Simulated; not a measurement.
Space group Imma (No. 74). a = 6.102 Å, b = 6.314 Å, c = 8.750 Å, α = 90.00°, β = 90.00°, γ = 90.00°
```json
{"atom": "Mg", "site": "4e", "symmetry": "mm2", "x": "0.5000", "y": "0.2500", "z": "0.3645"}
{"atom": "Mg", "site": "4d", "symmetry": ".2/m.", "x": "0.2500", "y": "0.7500", "z": "0.2500"}
{"atom": "Hf", "site": "4b", "symmetry": "2/m..", "x": "0.0000", "y": "0.0000", "z": "0.5000"}
{"atom": "O", "site": "8i", "symmetry": ".m.", "x": "0.2310", "y": "0.2500", "z": "0.5030"}
{"atom": "O", "site": "8h", "symmetry": "m..", "x": "0.5000", "y": "0.9827", "z": "0.2367"}
```

Equation of state of this HfMg2O4 structure (not necessarily the ground state), with shape and atoms relaxed at each volume where symmetry leaves them free. Computed with DFT PBE, scalar-relativistic, plane waves, PAW.

Settings: cutoff 420 eV, Γ-centred mesh 6×6×6 on the computed 14-atom cell, Gaussian smearing of 0.02 eV; no spin polarisation.

```tsv
V (Å³/atom)	E − E(largest V) (meV/atom)	P (GPa)	gap on mesh (eV)
10.595	47.99	22.33	4.27
10.956	5.73	15.36	4.26
11.317	-22.07	9.42	4.26
11.679	-37.43	4.34	4.26
12.040	-42.19	0.00	4.27
12.401	-37.93	-3.70	4.24
12.762	-25.98	-6.84	4.06
13.244	0.00	-10.32	3.83
```

Task: Fit a third-order Birch–Murnaghan equation, E = E0 + (9V0B0/16)·[(x − 1)³B0' + (x − 1)²(6 − 4x)] with x = (V0/V)^(2/3), to E(V).

Result: V0 = 12.04 Å³/atom, B0 = 133 GPa, B0' = 4.3.

Spin-orbit coupling is left out, which matters for the bands of heavy elements.

The cell was found from a proposed guess, not taken from experiment.

Timing: of two of the runs behind this (PBE cell relaxation; inputs of 14 atoms), the shorter took 40 s of wall time and the longer 5.2 min, on one thread of Intel Xeon at 2.7 GHz. Launch command: `dft run input.yaml --threads 1 --pin off --max-ram 2560MiB --backend cpu --events-out ev --progress --plain --runs-dir out`. The hosts were shared, and the program was a development build.
